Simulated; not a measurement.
The cell is Al2InSb3 as one 6-atom ordering (Imm2) on the zincblende lattice; cell and atoms were relaxed with r2SCAN. The symmetry is Imm2 (No. 44, orthorhombic); a = 4.453 Å, b = 13.350 Å, c = 6.298 Å in the conventional setting, 31.21 Å³ an atom. Al is surrounded by 4 Sb at 2.67–2.69 Å; Sb is surrounded by 3 Al at 2.67–2.69 Å and 1 In at 2.84 Å; In is surrounded by 4 Sb at 2.81–2.84 Å; Sb is surrounded by 2 Al at 2.67 Å and 2 In at 2.81 Å.

```
Al Sb In
1.0
    -2.22671    6.67523    3.14923
     2.22671   -6.67523    3.14923
     2.22671    6.67523   -3.14923
Al Sb In
2 3 1
Direct
  0.66806 0.99969 0.66838
  0.33131 0.99969 0.33162
  0.43419 0.26065 0.17354
  0.08711 0.26065 0.82646
  0.72833 0.22833 0.50000
  0.00099 0.00099 0.00000
```

The questions ask for values computed with an electronic-structure code on this geometry. The calculation is spin-unpolarised, and the structure need not be a phase that has been made.

Given (8×8×8 mesh): With PBE the gap is 0.78 eV and direct, at Γ.

Question: What does r2SCAN give for the gap (8×8×8 mesh)?

Answer: With r2SCAN the valence top lies at Γ and the conduction bottom at S, 1.28 eV higher; the smallest vertical gap, at Γ, is 1.29 eV. Least and direct gap differ so little that the kind isn't settled. The lowest empty level at Γ lies only 9 meV higher, so the place of the conduction bottom isn't settled. The gap differs by +0.50 eV from PBE's.

Question: Estimate the gap with PBE0 on 4×4×4.

Answer: The PBE0 gap is direct at Γ: 2.12 eV. The gap differs by +1.34 eV from PBE's.

Question: Roughly how does the cost of the PBE0 run (4×4×4) compare with r2SCAN's (8×8×8)?

Answer: About 6 times as much (14 core-minutes against 2.4 core-minutes, on 4 threads of Arm Neoverse V2, on a shared host).

Spin-orbit coupling is left out, which matters wherever the heavy atoms make up the band edges.
